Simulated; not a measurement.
# Calculated ⁴⁷Ti nuclear quadrupole resonance for Ti₂O₃ at a changed volume

Cell: an entry of the Crystallography Open Database (COD), relaxed with PBE at fixed cell and then changed (volume scaled by 1.06, ions relaxed).

```yaml
crystal:
  lattice:
    - [2.62499, 1.51554, 4.63652]
    - [-2.62499, 1.51554, 4.63652]
    - [0.00000, -3.03108, 4.63652]
  atoms:
    - { symbol: Ti, position: [0.84501, 0.84501, 0.84501] }
    - { symbol: Ti, position: [0.65499, 0.65499, 0.65499] }
    - { symbol: Ti, position: [0.15499, 0.15499, 0.15499] }
    - { symbol: Ti, position: [0.34501, 0.34501, 0.34501] }
    - { symbol: O, position: [0.06022, 0.43978, 0.75000] }
    - { symbol: O, position: [0.75000, 0.06022, 0.43978] }
    - { symbol: O, position: [0.43978, 0.75000, 0.06022] }
    - { symbol: O, position: [0.93978, 0.56022, 0.25000] }
    - { symbol: O, position: [0.25000, 0.93978, 0.56022] }
    - { symbol: O, position: [0.56022, 0.25000, 0.93978] }
```

Atoms are numbered from 1 in the order listed; like atoms form one site, named after its first atom.

Level of theory: DFT, PBE, plane waves and PAW, scalar-relativistic, collinear spin, 420 eV cutoff, Γ-centred 9×9×9 k-points, Fermi–Dirac smearing 0.05 eV. Start moments as typed (μB): 1 on each Ti, none on the rest.

⁴⁷Ti: I = 5/2, Q = 302.0 mb (year-2017 value). Static lattice, zero field.

(1) Predict the zero-field ⁴⁷Ti lines of each site.

(2) And for 49Ti (I = 7/2, Q = 247.0 mb) on Ti?

Results:

(1) For I = 5/2 and η = 0 the lines are 3|C_Q|/20 and twice that; η pulls their ratio below 2.

```csv
site,atoms,V_zz (10²¹ V/m²),C_Q (MHz),η,line frequencies (MHz)
Ti,"1, 2, 3, 4",-2.38,-17.4,0.00,"2.61, 5.21"
```

(2) C_Q scales with Q to -14.2 MHz, with lines at 1.01, 2.03, 3.04 MHz.

An axis of threefold or higher order runs through Ti, so V_zz lies along it and η is zero.

With no gap above 0.1 eV, as in a metal, the gradients converge slowly in k; expect changes of a tenth or more on a denser mesh. Semilocal functionals can leave a metal where correlation in the d or f shell opens a gap in the real compound, and that would change the values at and beside Ti. At this changed cell the PBE pressure is -10 GPa. The start moments die out, and the run ends without spin.

Time and hardware: the run behind this (10 atoms in its input) took 66 s of wall time on 4 threads of Intel Xeon Platinum 8259CL (Skylake/Cascade Lake), with a peak memory of 1.2 GiB. Launch command: `dft run input.yaml --threads 4 --pin off --max-ram 8192MiB --backend cpu --events-out ev --progress --plain --runs-dir out`. The host was shared with other jobs. The program was a development build.
